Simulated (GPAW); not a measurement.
# VAs (Pm-3m) in GPAW: notebook, part 2 of 2

GPAW 26.7.0.

### Step 4. Density of states, r2SCAN+U, collinear spin, ferromagnetic start

Contents of run.py:

```python
import numpy as np
from ase import Atoms
from ase.dft.bandgap import bandgap
from ase.io import write
from ase.units import GPa
from gpaw import GPAW, PW

atoms = Atoms(['V', 'As'],
              cell=[[3.06811, 0.0, 0.0],
                    [0.0, 3.06811, 0.0],
                    [0.0, 0.0, 3.06811]],
              scaled_positions=[[0.0, 0.0, 0.0],
                                [0.5, 0.5, 0.5]],
              pbc=True)
atoms.set_initial_magnetic_moments([2.0, 0.0])

calc = GPAW(mode=PW(600),
            xc='MGGA_X_R2SCAN+MGGA_C_R2SCAN',
            kpts={'size': (7, 7, 7), 'gamma': True},
            occupations={'name': 'fermi-dirac', 'width': 0.05},
            setups={'V': ':d,8.0'},
            nbands=19,
            convergence={'density': 1e-05, 'energy': 1e-05},
            maxiter=150,
            txt='gpaw.txt')
atoms.calc = calc
energy = atoms.get_potential_energy()
forces = atoms.get_forces()
stress = atoms.get_stress()
calc.write('gs.gpw')
write('result.traj', atoms)
print(f'Energy: {energy:.6f} eV')
print('Forces (eV/A):')
print(forces.round(4))
print('Stress (GPa):', (stress / GPa).round(3))
print('Moments:', calc.get_magnetic_moments().round(3))
print('Fermi level:', round(calc.get_fermi_level(), 4), 'eV')
print(f'Gap: {bandgap(calc)[0]:.4f} eV, direct: {bandgap(calc, direct=True)[0]:.4f} eV')

dense = calc.fixed_density(kpts={'size': (10, 10, 10), 'gamma': True}, update_fermi_level=True,
                           nbands=28, convergence={'bands': 'CBM+6.0', 'eigenstates': 1e-6}, txt='dos.txt')
ef = dense.get_fermi_level()
dos = dense.dos(shift_fermi_level=False)
energies = np.linspace(ef - 14, ef + 6, 401)
spins = [0, 1]
columns = [energies] + [dos.raw_dos(energies, spin=s, width=0.1) for s in spins]
for symbol, l in [('As', 0), ('As', 1), ('As', 2), ('V', 0), ('V', 1), ('V', 2)]:
    for s in spins:
        columns.append(sum(dos.raw_pdos(energies, a=a.index, l=l, spin=s, width=0.1)
                           for a in atoms if a.symbol == symbol))
np.savetxt('dos.dat', np.array(columns).T, fmt='%.4f')
print('Fermi level on the dense mesh:', round(ef, 4), 'eV')
```

Potentials or basis: GPAW PAW data sets (gpaw-data 1.2.1), pw.

The run is started by

```sh
OMP_NUM_THREADS=1 python run.py
```

gpaw.txt:

```text
__  _  _
 | _ |_)|_||  |
 |__||  | ||/\| - 26.7.0

Input parameters:
  mode=PW(ecut=600.0),
  convergence={'density': 1e-05, 'energy': 1e-05},
  kpts=MonkhorstPack(size=(7, 7, 7), gamma=True),
  maxiter=150,
  nbands=19,
  occupations=Occupations(name='fermi-dirac', width=0.05),
  setups={'V': ':d,8.0'},
  xc=XC(name='MGGA_X_R2SCAN+MGGA_C_R2SCAN')

Diagonalizing LCAO Hamiltonian
Converting LCAO to pw mode
   .-------.
  /|       |
 * |       |
 | |  As   |
 | .-------.
 |/       /
 V-------*

Atoms  # Å, Bohr magnetons
|   | symbol |        x |        y |        z |    initial magnetic moments |
|---|--------|----------|----------|----------|-----------------------------|
| 0 |      V | 0.000000 | 0.000000 | 0.000000 | ( 0.0000,  0.0000,  2.0000) |
| 1 |     As | 1.534055 | 1.534055 | 1.534055 | ( 0.0000,  0.0000,  0.0000) |

Unit cell  # Å
| periodic |        x |        y |        z |  lengths |    angles |
|----------|----------|----------|----------|----------|-----------|
|      yes | 3.068110 | 0.000000 | 0.000000 | 3.068110 | 90.000000 |
|      yes | 0.000000 | 3.068110 | 0.000000 | 3.068110 | 90.000000 |
|      yes | 0.000000 | 0.000000 | 3.068110 | 3.068110 | 90.000000 |

Number of symmetries: 48
Symmetry operations  # r_c * U_cc + t_c -> r_c
|    | kind |            matrix            |
|----|------|------------------------------|
|  0 |  E   |  1, 0, 0,  0, 1, 0,  0, 0, 1 |
|  1 |  σ   |  1, 0, 0,  0, 1, 0,  0, 0,-1 |
|  2 |  σ   |  1, 0, 0,  0, 0, 1,  0, 1, 0 |
|  3 |  C4  |  1, 0, 0,  0, 0, 1,  0,-1, 0 |
[... 204 lines left out ...]
|iter:  23| |  -22.277397c| -5.56 | -3.40 |  +2.4878|
|iter:  24| |  -22.277396c| -7.48c| -4.38 |  +2.4872|
|iter:  25| |  -22.277396c| -7.68c| -4.88 |  +2.4873|
|iter:  26| |  -22.277396c| -7.97c| -5.16c|  +2.4873|

Converged in 26 steps
Energy contributions relative to reference atoms: (reference = -87323.469162)

Energy contributions:
  Kinetic:          56.948875
  Coulomb:         -43.365939
  Zero:             -0.147558
  External:          0.000000
  Xc:              -35.706790
  Entropy:          -0.011968
  Spinorbit:         0.000000
  ----------------------------
  Free energy:     -22.283380
  Extrapolated:    -22.277396

dipole moment: (-7.140455, -7.140455, -7.140455)  # |e|*Ang

Total magnetic moment: (0.000000, 0.000000, 2.487268)

Local magnetic moments
|        x |        y |         z |
|----------|----------|-----------|
| 0.000000 | 0.000000 |  2.679209 |  # V    0
| 0.000000 | 0.000000 | -0.266921 |  # As   1

Fermi level: 11.632
Eigenvalues  # (at kpt = [0.000, 0.000, 0.000])
| band index |      eig [eV] | occ [0-1] |      eig [eV] | occ [0-1] |
|------------|---------------|-----------|---------------|-----------|
|          0 |       -56.354 |     1.000 |       -53.129 |     1.000 |
|          1 |       -29.235 |     1.000 |       -25.923 |     1.000 |
|          2 |       -29.235 |     1.000 |       -25.923 |     1.000 |
|          3 |       -29.235 |     1.000 |       -25.923 |     1.000 |
|          4 |        -3.977 |     1.000 |        -4.302 |     1.000 |
|          5 |         5.795 |     1.000 |        11.424 |     0.985 |
[... 9 lines left out ...]
|         15 |        22.109 |     0.000 |        22.797 |     0.000 |
|         16 |        30.478 |     0.000 |        31.004 |     0.000 |
|        ... |               |           |               |           |
|         18 |        31.207 |     0.000 |        31.197 |     0.000 |

No gap
No difference between direct/indirect transitions

Forces  # eV/Ang
|        x |        y |       z |
|----------|----------|---------|
| -0.00000 | -0.00000 | 0.00000 |  # V    0
| -0.00000 | -0.00000 | 0.00000 |  # As   1

Stress tensor  # eV/Ang^3
|         x |         y |         z |
|-----------|-----------|-----------|
| -0.353186 |  0.000000 |  0.000000 |
|  0.000000 | -0.353186 |  0.000000 |
|  0.000000 |  0.000000 | -0.353186 |

# Writing to gs.gpw (mode='')
```

Run time: 3 min. Hardware: 1 thread of Arm Neoverse V1, shared host; peak memory 0.33 GiB.

Results:

- Free energy: -22.2834 eV
- Pressure: 56.6 GPa
- Band gap on the k mesh: none (metal or under the smearing width)
- Net moment: 2.49 μB per cell
- Site moments: V +2.68; As -0.27 μB
- Density of states at the Fermi level: 1.43 states/eV per cell

States per cell in windows of 1 eV (zero at the Fermi level; states under -8 eV left out):
| from (eV) | up | down |
| --- | --- | --- |
| -8.0 | 1.02 | 0.20 |
| -7.0 | 1.22 | 0.33 |
| -6.0 | 0.92 | 0.53 |
| -5.0 | 0.24 | 0.34 |
| -4.0 | 0.36 | 0.32 |
| -3.0 | 0.39 | 0.19 |
| -2.0 | 0.30 | 0.42 |
| -1.0 | 0.50 | 0.35 |
| 0.0 | 0.58 | 0.35 |
| 1.0 | 0.39 | 0.29 |
| 2.0 | 0.67 | 0.69 |
| 3.0 | 0.38 | 0.39 |
| 4.0 | 0.57 | 0.55 |
| 5.0 | 0.52 | 0.45 |

Caveat: the pressure on the cell as given is tens of GPa; the PAW data sets were made with another functional, which shifts forces and pressure a little; the U is typed as a test and isn't derived for this compound. The state reached can hang on the start; a lower one may exist.

### Step 5. The runs side by side

```csv
U,gap on the mesh (eV),pressure (GPa),moment (μB)
V d U = 5 eV,none,31.4,2.95
V d U = 6 eV,none,36.8,2.99
V d U = 8 eV,none,56.6,2.49
```

Alike in all rows: task density of states; level r2SCAN+U; potentials or basis GPAW PAW data sets (gpaw-data 1.2.1), pw; spin collinear, ferromagnetic start; cell as given; k mesh 7 × 7 × 7; cutoff (eV) 600; smearing fermi-dirac 0.05 eV.

Every run on the cell as given and a fine mesh finds a metal.

Caveats: the pressure on the cell as given is tens of GPa; the PAW data sets were made with another functional, which shifts forces and pressure a little; the U is typed as a test and isn't derived for this compound.

Absolute energies hang on the potentials; compare differences alone.
